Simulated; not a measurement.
Method: DFT PBE, scalar-relativistic, plane waves, PAW. All cells share a 420 eV cutoff and Γ-centred k meshes spaced about 0.3 Å⁻¹ or finer (0.25 for metals, 2π included). No spin polarisation.

All energies are static (0 K, no zero-point motion).

Two relaxed structures of ZrH5:

1.

```
CELL_PARAMETERS angstrom
3.27999 0.00000 0.00000
-1.64000 2.84056 0.00000
0.00000 0.00000 4.11578
ATOMIC_POSITIONS crystal
Zr 0.00000 0.00000 0.50000
H 0.33333 0.66667 0.26689
H 0.66667 0.33333 0.26689
H 0.00000 0.00000 0.00000
H 0.33333 0.66667 0.73311
H 0.66667 0.33333 0.73311
```

2.

```
CELL_PARAMETERS angstrom
3.21341 0.00000 0.00000
-1.60671 2.78290 0.00000
0.00000 0.00000 17.47362
ATOMIC_POSITIONS crystal
Zr 0.33333 0.66667 0.08486
Zr 0.66667 0.33333 0.91514
H 0.66667 0.33333 0.68787
H 0.66667 0.33333 0.64496
H 0.00000 0.00000 0.47855
H 0.00000 0.00000 0.52145
H 0.33333 0.66667 0.31213
H 0.33333 0.66667 0.35504
H 0.33333 0.66667 0.96535
H 0.00000 0.00000 0.14138
H 0.66667 0.33333 0.03465
H 0.00000 0.00000 0.85862
```

Task: Which would you expect to be lower, and how large is the difference?

Result: Cell 2 is lower, by 130 meV/atom. Cell 1 has space group P6/mmm (No. 191), 6.4 Å³/atom and no gap on its mesh; cell 2 has space group P-3m1 (No. 164), 13.0 Å³/atom and no gap. Counting H atoms around Zr (those within 1.25 times the shortest such distance or 1.15 times the sum of covalent radii), cell 1 has Zr 14 and cell 2 has Zr 7. Cell 2 holds H–H pairs as short as in free H₂ molecules (shortest 0.75 Å); in cell 1 the shortest H–H distance is 1.89 Å. In cell 1, Zr has 14 H at 2.06–2.12 Å; around H on a site of symmetry 3m lie 4 H at 1.89–1.92 Å, 3 Zr at 2.12 Å and 4 H at 2.19–2.20 Å; H on a site of symmetry 6/mmm is surrounded by 2 Zr at 2.06 Å and 12 H at 2.19 Å. In cell 2, around Zr lie 7 H at 2.05–2.10 Å and 6 Zr at 3.21 Å; H on its first site is surrounded by 1 H at 0.75 Å; H on its second site has 1 H at 0.75 Å; 3 more sites not described. Both come from trial cells of a structure search.

No dispersion correction is applied, so the spacing and binding between layers, chains or molecules are poorly described (P-3m1), and this can change margins and order among such cells. With hydrogen, zero-point motion can shift such differences by 10 meV/atom or more. Trial moments fell under 0.15 μB along the way in P6/mmm and P-3m1; another start might hold them. Cell 2 has imaginary phonons (to 193i cm⁻¹), so it is a saddle point at this level. A kick in its own cell came back all the same. Other cells relaxed within their symmetry can be saddle points.

Wall times, where recorded: PBE single point (2 runs, 6 to 12 atoms), 7.4 to 16 s each on one thread; PBE cell relaxation (2 runs, 6 to 12 atoms), 45 to 47 s each on one thread; PBE phonon run, 19 min on 3 threads. They ran on Intel Xeon at 2.5 GHz (Skylake/Cascade Lake). Launch command of the longest: `dft run input.yaml --threads 3 --pin off --max-ram 7680MiB --backend cpu --events-out ev --progress --plain --runs-dir out`. The times give a sense of scale, and aren't a controlled comparison. The hosts were shared, and the program was a development build.
